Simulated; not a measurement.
Computed with DFT PBE, scalar-relativistic, plane waves, PAW. Cutoff 420 eV, Γ-centred meshes of about 0.25 Å⁻¹ or finer for metals and 0.3 Å⁻¹ for insulators (2π included), Gaussian smearing. No spin polarisation.

These are static total energies at zero pressure.

Two relaxed structures of BeZn3Te4:

A.

```
CELL_PARAMETERS angstrom
4.26890 0.00000 0.00000
-2.13445 3.69697 0.00000
0.00000 0.00000 14.08962
ATOMIC_POSITIONS crystal
Be 0.00000 0.00000 0.24832
Zn 0.00000 0.00000 0.74803
Zn 0.33333 0.66667 0.00493
Zn 0.33333 0.66667 0.49052
Te 0.00000 0.00000 0.07347
Te 0.00000 0.00000 0.55883
Te 0.33333 0.66667 0.30076
Te 0.33333 0.66667 0.81595
```

B.

```
CELL_PARAMETERS angstrom
8.52682 0.00000 0.00000
0.00000 7.38242 0.00000
0.00000 0.00000 7.02366
ATOMIC_POSITIONS crystal
Be 0.50000 0.16908 0.49923
Be 0.00000 0.83092 0.99923
Zn 0.00000 0.15983 0.50035
Zn 0.75109 0.33070 0.00175
Zn 0.24891 0.33070 0.00175
Zn 0.50000 0.84017 0.00035
Zn 0.25109 0.66930 0.50175
Zn 0.74891 0.66930 0.50175
Te 0.26319 0.32583 0.38215
Te 0.73681 0.32583 0.38215
Te 0.00000 0.14483 0.88143
Te 0.50000 0.17231 0.85120
Te 0.76319 0.67417 0.88215
Te 0.23681 0.67417 0.88215
Te 0.00000 0.82769 0.35120
Te 0.50000 0.85517 0.38143
```

Question: Which is lower in energy, and by how much?

Answer: B is lower, by 21 meV/atom. A has Be and Zn ordered on wurtzite sites, space group P3m1 (No. 156), 27.8 Å³/atom and a gap of 1.44 eV on its mesh; B has Be and Zn ordered on wurtzite sites, space group Pmn2_1 (No. 31), 27.6 Å³/atom and a gap of 1.61 eV. In A, Be has 4 Te at 2.46–2.57 Å; around Zn on its first site lie 4 Te at 2.64–2.67 Å; Te on its first site is surrounded by 1 Be at 2.46 Å and 3 Zn at 2.65 Å; 5 more sites not described. In B, Be is surrounded by 4 Te at 2.46–2.47 Å; Zn on a site of symmetry m is surrounded by 4 Te at 2.67–2.69 Å; Te on a site of symmetry 1 has 1 Be at 2.47 Å and 3 Zn at 2.67–2.69 Å; 3 more sites not described. Both come from trial cells of a structure search.

These runs have no spin–orbit coupling, which can matter for Te. Kohn–Sham gaps at this level usually fall short of measured ones. The missing spin–orbit coupling can work the other way here. With atoms moved at random, B came back. A had no clear such test and can be a saddle point.

Timing: of two of the runs behind this (PBE cell relaxation; inputs of 8 to 16 atoms), the shorter took 54 s of wall time and the longer 8.7 min, on one thread of Intel Xeon 6975P-C (Granite Rapids). Launch command: `dft run input.yaml --threads 1 --pin off --max-ram 2560MiB --backend cpu --events-out ev --progress --plain --runs-dir out`. The hosts were shared, so the times are rough. The program was a development build.
